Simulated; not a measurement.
All numbers below come from an electronic-structure code, DFT PBE, scalar-relativistic, plane waves, PAW. All cells share a 420 eV cutoff and Γ-centred k meshes spaced at most about 0.3 Å⁻¹ (about 0.25 or finer for metals, 2π included). No spin polarisation.

The zero of energy is the elements' standard structures at the same level; no fitted shifts are applied.

These are static total energies at zero pressure. Only the structures computed here compete, so a lower one can exist. An odd number of electrons in the primitive cell allows no gap without spin; a larger cell or a magnetic state could open one. The reference form of S is held partly by dispersion forces, which this level lacks.

A search for GaSi2S2 gave 4 distinct relaxed structures. Coordination counts S atoms around Ga and Si (those within 1.25 times the shortest such distance or 1.15 times the sum of covalent radii, 1.27 where that leaves under three; the shortest distance is added where it exceeds 1.18 times the sum of covalent radii). Cells relaxed within their symmetry can be saddle points.

Task: What is the best candidate for GaSi2S2?

Result: The one with space group P-3m1 (No. 164), reached from: a cell proposed by chemical analogy. It has a = 3.926 Å, c = 7.817 Å, 20.9 Å³/atom, no gap on the mesh. Ga has 6 S at 2.65 Å; around Si lie 1 S at 2.17 Å and 3 Si at 2.39 Å; around S lie 1 Si at 2.17 Å and 3 Ga at 2.65 Å. Its energy over the elements is −0.25 eV/atom. It lies below the elements, which doesn't yet make it stable against other compounds or structures. An observed structure of this formula, if there is one, may be missing.

```
Ga Si S
1.0
     3.92564    0.00000    0.00000
    -1.96282    3.39970    0.00000
     0.00000    0.00000    7.81713
Ga Si S
1 2 2
Direct
  0.00000 0.00000 0.00000
  0.66667 0.33333 0.54774
  0.33333 0.66667 0.45226
  0.66667 0.33333 0.82538
  0.33333 0.66667 0.17462
```

Task: How much higher is the P6_3/mmc structure with 19.5 Å³/atom and coordination Ga 6 from 3.7 Å, Si 3 (reached from: Gd2Co2I type (P6_3/mmc))?

Result: 96 meV/atom. It has no gap on its mesh.

Task: How much higher is the R-3m structure with 20.3 Å³/atom and coordination Ga 6 from 3.7 Å, Si 3 (reached from: Sb2TeSe2 type (R-3m))?

Result: 70 meV/atom. It has no gap on its mesh.
